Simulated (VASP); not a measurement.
BPd3:

```xyz
4
Lattice="3.6756 0.0000 0.0000 0.0000 3.6756 0.0000 0.0000 0.0000 3.6756" Properties=species:S:1:pos:R:3 pbc="T T T"
Pd    0.0000    1.8378    1.8378
Pd    1.8378    0.0000    1.8378
Pd    1.8378    1.8378    0.0000
B     0.0000    0.0000    0.0000
```

The cell was built by a generator and needn't be a form met in nature.

```yaml
Program: VASP 6.6.1
Task: relaxation of cell and atoms
Functional: revPBE
Potentials_or_basis: VASP PAW PBE potentials, release 64 (Pd, B)
Cutoff: 600 eV
k_mesh: 5 × 5 × 5
Occupations: gaussian, width 0.106 eV
Spin: no spin polarisation
```

At the start: pressure 19.9 GPa; volume 12.41 Å³/atom.

Task: Where does the relaxation end?

Result: Over 4 steps the energy falls by 66.5 meV/atom and the volume is 13.60 Å³/atom (+9.6 %); space group Pm-3m (No. 221, to 0.05 Å).

Step by step:
| step | energy change (eV) | largest force (eV/Å) | pressure (GPa) | volume (Å³) |
| --- | --- | --- | --- | --- |
| 1 | 0.0000 | 0.0000 | 19.92 | 49.66 |
| 2 | 0.1211 | 0.0000 | -15.06 | 61.60 |
| 3 | -0.2658 | 0.0000 | -0.43 | 54.54 |
| 4 | -0.2660 | 0.0000 | -0.07 | 54.42 |

Final structure:
```
Pd B
1.0
     3.78950    0.00000    0.00000
     0.00000    3.78950    0.00000
     0.00000    0.00000    3.78950
Pd B
3 1
Direct
  0.00000 0.50000 0.50000
  0.50000 0.00000 0.50000
  0.50000 0.50000 0.00000
  0.00000 0.00000 0.00000
```

Caveat: the PAW data sets were made with another functional, which shifts forces and pressure a little.

The revPBE cell relaxation behind this (4 atoms in its input) took 26 s (wall time) on one MPI rank of AMD EPYC 9R45 (Zen 5). Launch command: `mpirun -np 1 vasp_std > vasp.out`. The host was shared with other jobs.
